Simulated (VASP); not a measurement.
# KBr: G0W0 on PBE, by tags set and frequency points

KBr, Pm-3m (no. 221), 2 atoms in the cell. PBE, GW; PAW potentials Br_GW, K_sv_GW (PBE set).

| Tags set | Frequency points | Quasiparticle gap on the mesh (eV) | Gap of the starting point on the mesh (eV) | Quasiparticle gap at the zone centre (eV) | Starting gap at the zone centre (eV) | Correction of the gap between the band edges on the mesh (eV) | Time (s) |
|---|---|---|---|---|---|---|---|
| NOMEGA = 48, OMEGAMAX left out | 48 | 6.22 | 3.85 | 6.51 | 4.11 | 2.37 | 71 |
| NOMEGA = 48, OMEGAMAX = 30 | 48 | 6.23 | 3.85 | 6.52 | 4.11 | 2.38 | 76 |
| NOMEGA = 96, OMEGAMAX left out | 96 | 6.21 | 3.85 | 6.50 | 4.11 | 2.36 | 86 |
| NOMEGA = 96, OMEGAMAX = 30 | 96 | 6.21 | 3.85 | 6.49 | 4.11 | 2.35 | 80 |
| NOMEGA = 96, OMEGAMAX = 20 | 96 | 6.21 | 3.85 | 6.50 | 4.11 | 2.36 | 80 |
| NOMEGA = 96, OMEGAMAX = 60 | 96 | 6.23 | 3.85 | 6.51 | 4.11 | 2.38 | 82 |
| NOMEGA = 200, OMEGAMAX left out | 200 | 6.23 | 3.85 | 6.50 | 4.11 | 2.37 | 90 |
| NOMEGA = 200, OMEGAMAX = 30 | 200 | 6.21 | 3.85 | 6.49 | 4.11 | 2.36 | 91 |

Limits: this is another structure than the stable one of the compound; the gaps are those between levels on the mesh, so a band edge that lies off it isn't seen.

## Input of the first row

INCAR.step1:
```
SYSTEM = KBr
  PREC = Accurate
  ENCUT = 300
  ISMEAR = 0
  SIGMA = 0.05
  LASPH = .True.
  LREAL = .False.
  GGA = PE
  ALGO = Normal
  EDIFF = 1E-8
  NELM = 150
  LWAVE = .True.
  LCHARG = .False.
  KPAR = 4
```

INCAR.step2, as INCAR.step1 but for:
```
- ALGO = Normal
- NELM = 150
+ ALGO = Exact
+ NELM = 1
+ ISTART = 1
+ NBANDS = 228
+ LOPTICS = .True.
```

INCAR.step3:
```
SYSTEM = KBr
  PREC = Accurate
  ENCUT = 300
  ISMEAR = 0
  SIGMA = 0.05
  LASPH = .True.
  LREAL = .False.
  GGA = PE
  ALGO = EVGW0
  NBANDS = 228
  NBANDSGW = 12
  ENCUTGW = 130
  NOMEGA = 48
  PRECFOCK = Fast
  ISTART = 1
  LWAVE = .False.
  LCHARG = .False.
  NELMGW = 1
  KPAR = 4
```

KPOINTS:
```
k-points
0
Gamma
  4 4 4
```

POSCAR:
```
KBr
1.0
    4.0434990000      0.0000000000      0.0000000000
    0.0000000000      4.0434990000      0.0000000000
    0.0000000000      0.0000000000      4.0434990000
Br K
1 1
Direct
    0.5000000000      0.5000000000      0.5000000000
    0.0000000000      0.0000000000      0.0000000000
```

Commands (each step's output is kept before the next begins):
```
cat potpaw_PBE.64/Br_GW/POTCAR potpaw_PBE.64/K_sv_GW/POTCAR > POTCAR
cp INCAR.step1 INCAR
mpirun -np 4 vasp_std > vasp.out
cp INCAR.step2 INCAR
mpirun -np 4 vasp_std > vasp.out
cp INCAR.step3 INCAR
mpirun -np 4 vasp_std > vasp.out
```

Changes of the last row against the first:
```
(step 3)
- NOMEGA = 48
+ NOMEGA = 200
+ OMEGAMAX = 30
```

VASP 6.6.1 took 71 s on 4 cores (AMD EPYC 7R13 (Zen 3)), a shared host.
